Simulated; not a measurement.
Theory: DFT PBE, scalar-relativistic, plane waves, PAW. All cells share a 420 eV cutoff and Γ-centred k meshes spaced about 0.3 Å⁻¹ or finer (0.25 for metals, 2π included). No spin polarisation.

These are static total energies at zero pressure.

Two relaxed structures of Lu2Ag2I3:

A. Space group C2/m (No. 12), monoclinic, a = 13.709 Å, b = 3.848 Å, c = 9.147 Å, β = 114.3°. Lu has 3 Ag at 2.94–3.03 Å, 2 I at 3.05 Å and 2 I at 3.34 Å; Ag has 1 Ag at 2.90 Å, 3 Lu at 2.94–3.03 Å, 2 I at 3.24 Å, 2 Ag at 3.85 Å and 3 I at 3.99–4.15 Å; I on a site of symmetry 2/m has 4 Lu at 3.34 Å, 4 I at 3.85–3.88 Å, 2 Ag at 3.99 Å and 4 I at 4.29 Å; I on a site of symmetry m is surrounded by 2 Lu at 3.05 Å, 2 Ag at 3.24 Å, 5 I at 3.85–4.03 Å, 2 Ag at 4.15 Å and 2 I at 4.29 Å.

B. Space group P4mm (No. 99), tetragonal, a = 5.015 Å, c = 10.618 Å. Around Lu on its first site lie 4 I at 2.95 Å, 4 Ag at 3.11 Å and 1 Lu at 3.51 Å; around Lu on its second site lie 4 Ag at 3.01 Å, 1 Lu at 3.51 Å and 4 I at 3.77 Å; Ag is surrounded by 4 Lu at 3.01–3.11 Å, 1 I at 3.40 Å, 4 Ag at 3.55 Å and 2 I at 3.87 Å; around I on a site of symmetry 4mm lie 4 Lu at 3.77 Å and 4 Ag at 3.87 Å; around I on a site of symmetry 2mm lie 2 Lu at 2.95 Å, 1 Ag at 3.40 Å and 4 I at 3.55 Å.

**Question.** Which would you expect to be lower, and how large is the difference?

**Answer.** A is lower, by 148 meV/atom. A has space group C2/m (No. 12), 31.4 Å³/atom and no gap on its mesh; B has space group P4mm (No. 99), 38.1 Å³/atom and no gap. Counting I atoms around Ag and Lu (those within 1.25 times the shortest such distance or 1.15 times the sum of covalent radii; a plus sign parts nearer from farther groups; the shortest distance is added where it is long for a bond), A has Lu 2+2, Ag 2+1 and B has Lu 4, Ag 1+2 from 3.4 Å. Both come from trial cells of a structure search.

No dispersion correction is applied, so the spacing and binding between layers, chains or molecules are poorly described (P4mm), and this can change margins and order among such cells. Spin–orbit coupling, which can matter for I, is left out. In C2/m, P4mm an odd number of electrons in the primitive cell allows no gap without spin; a larger cell or a magnetic state could open one. Cells relaxed within their symmetry can be saddle points.

Of two of the runs behind this (PBE cell relaxation; inputs of 7 atoms), the shorter took 14 min of wall time and the longer 15 min, on one thread of Arm Neoverse V1. Launch command: `dft run input.yaml --threads 1 --pin off --max-ram 2560MiB --backend cpu --events-out ev --progress --plain --runs-dir out`. The hosts were shared, so the times are rough. The program was a development build.
